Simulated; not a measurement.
Level of theory: DFT PBE, scalar-relativistic, plane waves, PAW. All cells share a 420 eV cutoff and Γ-centred k meshes spaced at most about 0.3 Å⁻¹ (2π included). No spin polarisation.

Each guess is relaxed in cell and atoms at zero pressure, on a coarse mesh first where it starts far from rest and then on a converged one. The steps can't lower the symmetry of the start, but it can rise. Energies are static (0 K, no zero-point motion).

This guess for CaO isn't its lowest structure:

```cif
data_structure
_symmetry_space_group_name_H-M 'Pm-3m'
_symmetry_Int_Tables_number 221
_cell_length_a 3.2529
_cell_length_b 3.2529
_cell_length_c 3.2529
_cell_angle_alpha 90.000
_cell_angle_beta 90.000
_cell_angle_gamma 90.000
_cell_volume 34.42
loop_
_atom_site_label
_atom_site_type_symbol
_atom_site_symmetry_multiplicity
_atom_site_Wyckoff_symbol
_atom_site_fract_x
_atom_site_fract_y
_atom_site_fract_z
_atom_site_occupancy
Ca1 Ca 1 b 0.50000 0.50000 0.50000 1
O1 O 1 a 0.00000 0.00000 0.00000 1
```

Question: Where does the relaxation end?

Answer: Pm-3m at 17.2 Å³/atom → Pm-3m (caesium chloride type) at 12.6 Å³/atom. Conventional cell: a = 2.934 Å. Around Ca lie 8 O at 2.54 Å and 6 Ca at 2.93 Å; around O lie 8 Ca at 2.54 Å and 6 O at 2.93 Å.

```yaml
crystal:
  lattice:
    - [2.93391, 0.00000, 0.00000]
    - [0.00000, 2.93391, 0.00000]
    - [0.00000, 0.00000, 2.93391]
  atoms:
    - { symbol: Ca, position: [0.50000, 0.50000, 0.50000] }
    - { symbol: O, position: [0.00000, 0.00000, 0.00000] }
```

Question: Compare it with the lowest CaO structure at this level.

Answer: It lies 0.49 eV/atom above the lowest of the 13 forms computed, a structure that the Crystallography Open Database (COD) lists, of the rock salt type. Space group Fm-3m (No. 225), cubic, a = 4.831 Å. Ca has 6 O at 2.42 Å; O has 6 Ca at 2.42 Å. That form has 14.1 Å³/atom and a gap of 3.66 eV on its mesh; the guess's end has 2.78 eV. Counting O atoms around Ca (those within 1.25 times the shortest such distance or 1.15 times the sum of covalent radii), the guess's end has Ca 8 and the lowest form has Ca 6.

Kohn–Sham gaps at this level usually fall short of measured ones. Some structure types and database cells were kept out of the candidates from the start, so a known form may be missing.
